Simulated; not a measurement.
Computed with an electronic-structure code (plane waves, PAW, 420 eV cutoff): PBEsol, scalar-relativistic, no spin polarisation, 10×10×8 k-mesh, Gaussian smearing of 0.05 eV. The datasets are the program's generated set soft_2.

A compound XSi has these computed properties.

| Item | Value |
| --- | --- |
| Space group | Cmcm (No. 63) |
| Conventional cell | a = 3.735 Å, b = 9.878 Å, c = 3.739 Å, α = 90.00°, β = 90.00°, γ = 90.00° |
| Volume | 17.24 Å³/atom |
| Band gap | zero (metallic) |
| Density of states at the Fermi level | 0.24 states/(eV·atom) |
| Formation energy from the elements (0 K, uncorrected) | -1.03 eV/atom |
| Bulk modulus (Birch–Murnaghan) | 152 GPa |
| Pressure derivative B0′ | 4.1 |

Sites: X on 4c, Si on 4c.

Question: Which element is X?
A. Y
B. Nb
C. Zr
D. Mo

Answer: C. X is Zr, so the compound is ZrSi.

The start was a prototype's sites filled with these elements; the Crystallography Open Database holds the compound in this structure.

Wall times with 4 atoms in the input, where recorded: PBEsol single point, 17 s; PBEsol fixed-volume relaxation (4 runs), 24 to 26 s each. They ran on 4 threads (processor not recorded). Each time covers all that its run computed. The program was a development build.
